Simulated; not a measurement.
A generator proposed this cell of SnGe2O3.

Space group P4/nmm:1 (No. 129). a = 3.661 Å, b = 3.661 Å, c = 13.998 Å, α = 90.00°, β = 90.00°, γ = 90.00°
```json
{"atom": "Sn", "site": "2c", "symmetry": "4mm", "x": "0.5000", "y": "0.0000", "z": "0.4123"}
{"atom": "Ge", "site": "2c", "symmetry": "4mm", "x": "0.5000", "y": "0.0000", "z": "0.7456"}
{"atom": "Ge", "site": "2c", "symmetry": "4mm", "x": "0.5000", "y": "0.0000", "z": "0.0790"}
{"atom": "O", "site": "4f", "symmetry": "2mm.", "x": "0.0000", "y": "0.0000", "z": "0.6667"}
{"atom": "O", "site": "2a", "symmetry": "-4m2", "x": "0.0000", "y": "0.0000", "z": "0.0000"}
```

The calculation used DFT PBE, scalar-relativistic, plane waves, PAW. Cutoff 420 eV; k points 6×6×2 on the computed 12-atom cell (Γ-centred); Gaussian smearing, width 0.10 eV; no spin polarisation.

Energies over the elements count from the elements' standard structures at the same level (O₂ as a molecule), with no fitted energy shifts. The references include grey tin.

Problem. How far from equilibrium is it?

Solution. The pressure is 2.6 GPa (the mean over three directions, positive in compression), the largest force is 1.88 eV/Å, and the energy is −1.06 eV/atom against the elements. The shortest distance is 2.14 Å.

Problem. Is it a good guess?

Solution. A good one: relaxing gains about 0.04 eV/atom in 13 ionic steps and ends at −1.102 eV/atom on the finer mesh. The symmetry stays P4/nmm (No. 129). The volume per atom grows by 5.4 %, from 15.6 to 16.5 Å³. The shortest distance goes from 2.14 Å (Ge–O and Sn–O) to 2.11 Å (Ge–O). Conventional cell: a = 3.710 Å, c = 14.368 Å. Sn is surrounded by 4 O at 2.22 Å; Ge on its first site has 4 O at 2.12 Å; O on a site of symmetry 2mm is surrounded by 2 Ge at 2.12 Å, 2 Sn at 2.22 Å and 4 O at 2.62 Å; 2 more sites not described.

The last run used an 8×8×2 mesh (in the run's order of axes) for its 12-atom cell and Gaussian smearing of 0.02 eV. No dispersion correction is applied, so the spacing and binding between layers, chains or molecules are poorly described. The relaxation can't lower the symmetry of the start, and the grade says only how near the guess is to its own end. Symmetry constrained the relaxation, so the result can be a saddle point.

Wall times with 12 atoms in the input, where recorded: PBE single point, 15 s; PBE cell relaxation (2 runs), 90 s to 3.6 min each. They ran on one thread of Intel Xeon Platinum 8259CL (Skylake/Cascade Lake). Launch command: `dft run input.yaml --threads 1 --pin off --max-ram 2560MiB --backend cpu --events-out ev --progress --plain --runs-dir out`. The times give a sense of scale, and aren't a controlled comparison. The hosts were shared with other jobs. The program was a development build.
